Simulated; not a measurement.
Computed with DFT PBE, scalar-relativistic, plane waves, PAW. Cutoff 420 eV, Γ-centred meshes of about 0.25 Å⁻¹ or finer for metals and 0.3 Å⁻¹ for insulators (2π included), Gaussian smearing. No spin polarisation.

All energies are static (0 K, no zero-point motion).

Compare these two cells of InSb2As3, each relaxed at this level.

A.

```
CELL_PARAMETERS angstrom
4.83934 0.00000 0.00000
-2.41967 4.19099 0.00000
0.00000 0.00000 9.01346
ATOMIC_POSITIONS crystal
In 0.00000 0.00000 0.52338
Sb 0.33333 0.66667 0.84134
Sb 0.33333 0.66667 0.16344
As 0.66667 0.33333 0.46001
As 0.66667 0.33333 0.18510
As 0.00000 0.00000 0.82672
```

B.

```
CELL_PARAMETERS angstrom
4.11391 0.00000 0.00000
-2.05695 3.56275 0.00000
0.00000 0.00000 10.10202
ATOMIC_POSITIONS crystal
In 0.00000 0.00000 0.50000
Sb 0.66667 0.33333 0.83139
Sb 0.33333 0.66667 0.16861
As 0.00000 0.00000 0.00000
As 0.33333 0.66667 0.66729
As 0.66667 0.33333 0.33271
```

Task: Which would you expect to be lower, and how large is the difference?

Result: B is lower, by 31 meV/atom. A has space group P3m1 (No. 156), 30.5 Å³/atom and no gap on its mesh; B has space group P-3m1 (No. 164), 24.7 Å³/atom and no gap. Counting As atoms around In and Sb (those within 1.25 times the shortest such distance or 1.15 times the sum of covalent radii), A has In 4, Sb 3 and B has In 6, Sb 6. A holds Sb–Sb pairs (shortest 2.90 Å) and As–As pairs (shortest 2.48 Å); in B the shortest Sb–Sb distance is 4.11 Å and the shortest As–As distance is 4.11 Å. The denser one is the lower, and pressure would at first widen the difference. In A, In has 4 As at 2.73–2.85 Å; around Sb on its first site lie 3 As at 2.80 Å and 1 Sb at 2.90 Å; As on its first site has 1 As at 2.48 Å and 3 In at 2.85 Å; 3 more sites not described. In B, In is surrounded by 6 As at 2.92 Å; Sb has 6 As at 2.90–2.92 Å; As on a site of symmetry -3m has 6 Sb at 2.92 Å; 1 more site not described. Both come from trial cells of a structure search, whose lowest cell (Cm, 26.0 Å³/atom) lies 30 meV/atom below the lower of the two.

These runs have no spin–orbit coupling, which can matter for Sb. Cells relaxed within their symmetry can be saddle points. Some candidate types were left out of the draw beforehand, so a known form may be missing.

Timing: 3 of the runs behind this (PBE cell relaxation; inputs of 6 atoms) needed 82 s to 4.2 min of wall time each, on 1 to 4 threads of Intel Xeon Platinum 8488C (Sapphire Rapids). Launch command of the longest: `dft run input.yaml --threads 1 --pin off --max-ram 2560MiB --backend cpu --events-out ev --progress --plain --runs-dir out`. The hosts were shared, so the times are rough. The program was a development build.
